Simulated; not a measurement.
Several occupations of a bcc lattice at one composition, 4 Al, 4 Ti, 4 Hf, 4 Mo. Sites, in fractions of the cell 6.610 0.000 0.000; 0.000 6.610 0.000; 0.000 0.000 6.610 Å:

| cell | sites |
| --- | --- |
| 1 | Al (0.00 0.00 0.50), Al (0.25 0.25 0.75), Al (0.50 0.50 0.50), Al (0.75 0.75 0.75), Hf (0.00 0.50 0.50), Hf (0.25 0.25 0.25), Hf (0.50 0.50 0.00), Hf (0.75 0.25 0.75), Mo (0.00 0.00 0.00), Mo (0.25 0.75 0.75), Mo (0.50 0.00 0.00), Mo (0.75 0.75 0.25), Ti (0.00 0.50 0.00), Ti (0.25 0.75 0.25), Ti (0.50 0.00 0.50), Ti (0.75 0.25 0.25) |
| 2 | Al (0.00 0.00 0.00), Al (0.00 0.50 0.50), Al (0.25 0.75 0.25), Al (0.50 0.50 0.50), Hf (0.00 0.50 0.00), Hf (0.50 0.00 0.00), Hf (0.50 0.00 0.50), Hf (0.50 0.50 0.00), Mo (0.00 0.00 0.50), Mo (0.25 0.25 0.75), Mo (0.75 0.25 0.25), Mo (0.75 0.75 0.25), Ti (0.25 0.25 0.25), Ti (0.25 0.75 0.75), Ti (0.75 0.25 0.75), Ti (0.75 0.75 0.75) |
| 3 | Al (0.00 0.50 0.50), Al (0.50 0.00 0.00), Al (0.75 0.25 0.75), Al (0.75 0.75 0.25), Hf (0.25 0.75 0.75), Hf (0.50 0.00 0.50), Hf (0.50 0.50 0.50), Hf (0.75 0.75 0.75), Mo (0.00 0.00 0.00), Mo (0.00 0.00 0.50), Mo (0.25 0.25 0.75), Mo (0.25 0.75 0.25), Ti (0.00 0.50 0.00), Ti (0.25 0.25 0.25), Ti (0.50 0.50 0.00), Ti (0.75 0.25 0.25) |

Each was relaxed without symmetry on coarser meshes and computed once more. All numbers below come from DFT PBEsol, scalar-relativistic, plane waves, PAW.

Settings: cutoff 420 eV, Γ-centred mesh 5×5×5 on the computed 16-atom cell, Gaussian smearing of 0.10 eV; no spin polarisation.

Warren–Cowley parameters of the first shell of the sublattice with most elements (negative: unlike neighbours preferred):
```json
{"cell": "1", "Al-Hf": "0.00", "Al-Mo": "0.00", "Al-Ti": "0.00", "Hf-Mo": "0.00", "Hf-Ti": "0.00", "Mo-Ti": "0.00"}
{"cell": "2", "Al-Hf": "0.50", "Al-Mo": "-0.25", "Al-Ti": "-0.50", "Hf-Mo": "-0.50", "Hf-Ti": "-1.00", "Mo-Ti": "0.50"}
{"cell": "3", "Al-Hf": "0.00", "Al-Mo": "0.00", "Al-Ti": "0.00", "Hf-Mo": "0.00", "Hf-Ti": "0.00", "Mo-Ti": "0.00"}
```

Which occupation is lowest in energy, and by how much?

Cell 3.
```tsv
cell	E − E(lowest) (meV/atom)	V (Å³/atom)
3	0.0	16.99
2	8.3	17.00
1	22.3	17.04
```

The final mesh leaves forces up to 0.22 eV/Å and stresses up to 0.6 GPa: the relaxation ran on a coarser mesh, so the cell's shape, its bonds and its energy belong partly to that mesh.

Spin–orbit coupling is left out, which can shift energies with elements as heavy as these. Spin polarisation was left out, and a magnetic state may lie lower.

Cost: 6 runs of about 51 core-minutes in all (earlier runs that led there not counted), on Arm Neoverse V1 (shared hosts).